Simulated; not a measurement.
Method: DFT PBE, scalar-relativistic, plane waves, PAW. Settings: cutoff 420 eV, Γ-centred meshes spaced at most about 0.3 Å⁻¹, and about 0.25 Å⁻¹ or finer for metals (2π included), Gaussian smearing. Collinear spin in cells that started with moments and kept them past the coarse steps, no spin elsewhere.

Temperature and zero-point effects are left out.

Compare these two cells of ZrVTe3, each relaxed at this level.

A. (site moments Zr 1.4; V 1.8; Te -0.1 (×3) μB)

```
Zr V Te
1.0
     5.21254    0.00000    0.00000
     0.00000    5.21254    0.00000
     0.00000    0.00000    5.21254
Zr V Te
1 1 3
Direct
  0.00000 0.00000 0.00000
  0.50000 0.50000 0.50000
  0.00000 0.50000 0.50000
  0.50000 0.00000 0.50000
  0.50000 0.50000 0.00000
```

B. (site moments Zr 0.5; V 2.1 μB)

```
Zr V Te
1.0
     4.78820    0.00000    0.00000
     0.00000    4.78820    0.00000
     0.00000    0.00000    6.93294
Zr V Te
1 1 3
Direct
  0.00000 0.00000 0.84412
  0.50000 0.50000 0.41663
  0.50000 0.00000 0.59657
  0.00000 0.50000 0.59657
  0.50000 0.50000 0.03458
```

Task: Which form is favoured at zero pressure, and by what margin per atom?

Result: B is lower, by 0.39 eV/atom. A has the cubic perovskite type, space group Pm-3m (No. 221), 28.3 Å³/atom and no gap on its mesh; B has space group P4mm (No. 99), 31.8 Å³/atom and no gap. Counting Te atoms around V and Zr (those within 1.25 times the shortest such distance or 1.15 times the sum of covalent radii; a plus sign parts nearer from farther groups), A has Zr 12, V 6 and B has Zr 4+4, V 5. The lower one is the more open, so pressure narrows the difference. In A, around Zr lie 12 Te at 3.69 Å; V is surrounded by 6 Te at 2.61 Å; Te is surrounded by 2 V at 2.61 Å, 4 Zr at 3.69 Å and 8 Te at 3.69 Å. In B, around Zr lie 4 Te at 2.95 Å and 4 Te at 3.63 Å; V has 5 Te at 2.65–2.70 Å; Te on a site of symmetry 2mm is surrounded by 2 V at 2.70 Å and 2 Zr at 2.95 Å; 1 more site not described. Both come from invented guesses.

Spin–orbit coupling, which can matter for Te, is left out. The magnetic state reached may not be the lowest. Cells relaxed within their symmetry can be saddle points. Some candidate types were left out of the draw beforehand, so a known form may be missing.

Timing: of two of the runs behind this (PBE cell relaxation; inputs of 5 atoms), the shorter took 2.5 min of wall time and the longer 10 min, on one thread of Intel Xeon Platinum 8259CL (Skylake/Cascade Lake). Launch command: `dft run input.yaml --threads 1 --pin off --max-ram 2560MiB --backend cpu --events-out ev --progress --plain --runs-dir out`. The hosts were shared, so the times are rough. The program was a development build.
